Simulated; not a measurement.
# SrO: a single-point run

Wanted: a converged single-point run for SrO, and a check of what comes out. The structure is shown as the input types it.

Program: an electronic-structure code. Level of theory: density functional or hybrid calculation with the settings of its input, plane waves (as first typed). These are calculated values, not measurements.

2 further runs of the same task are left out: 1 for a known fault of the program, 1 that didn't finish.

## Step 1: Starting point

The structure is cubic, space group Fm-3m (No. 225). The conventional cell has a = 5.160 Å, b = 5.160 Å, c = 5.160 Å, α = 90.00°, β = 90.00°, γ = 90.00°. Around Sr (site symmetry m-3m) lie 6 O at 2.58 Å. O (site symmetry m-3m) has 6 Sr at 2.58 Å as nearest neighbours.

As a file:

```cif
data_structure
_symmetry_space_group_name_H-M 'Fm-3m'
_symmetry_Int_Tables_number 225
_cell_length_a 5.1598
_cell_length_b 5.1598
_cell_length_c 5.1598
_cell_angle_alpha 90.000
_cell_angle_beta 90.000
_cell_angle_gamma 90.000
_cell_volume 137.37
loop_
_atom_site_label
_atom_site_type_symbol
_atom_site_symmetry_multiplicity
_atom_site_Wyckoff_symbol
_atom_site_fract_x
_atom_site_fract_y
_atom_site_fract_z
_atom_site_occupancy
Sr1 Sr 4 a 0.00000 0.00000 0.00000 1
O1 O 4 b 0.50000 0.00000 0.00000 1
```

## Step 2: The calculation

Input file input.yaml:

```yaml
crystal:
  lattice:
    - [0.0, 2.5798923266, 2.5798923266]
    - [2.5798923266, 0.0, 2.5798923266]
    - [2.5798923266, 2.5798923266, 0.0]
  atoms:
    - { symbol: Sr, position: [0.0, 0.0, 0.0] }
    - { symbol: O, position: [0.5, 0.5, 0.5] }
kpoints:
  mp_grid: { grid: [6, 6, 6] }
hamiltonian:
  xc: pbesol
scf:
  occupations: { method: fixed }
  n_extra_bands: 4
  max_iter: 93
output:
  forces: true
  stress: true
  eigenvalues: true
basis:
  ecutrho_ratio: 2
```

Command:

```bash
$ dft run input.yaml --threads 4 --pin off --max-ram 3686MiB --backend cpu --events-out ev --progress --plain --runs-dir out
```

Q: Will this input give a usable result? If not, why, and what should change?

The run converged and reported no error, with warnings (cutoff below recommended). Its log warns: «basis.ecutrho_ratio = 2 (ecutrho = 840 eV) is below the records' recommended 1680 eV»

In the input, basis.ecutrho_ratio is 2. The grid or cutoff for the density and potential is too coarse for the wavefunction basis: a density holds Fourier components up to twice the waves' wavevector.

Run again and compare: delete basis.ecutrho_ratio (the default then holds).

Run times: of two timed runs behind this (inputs of 2 atoms), the shorter took 0.4 s of wall time and the longer 0.52 s, on 4 threads of Arm Neoverse V1. For example: PBEsol single point, 0.4 s. The hosts were shared with other jobs. The program was a development build.
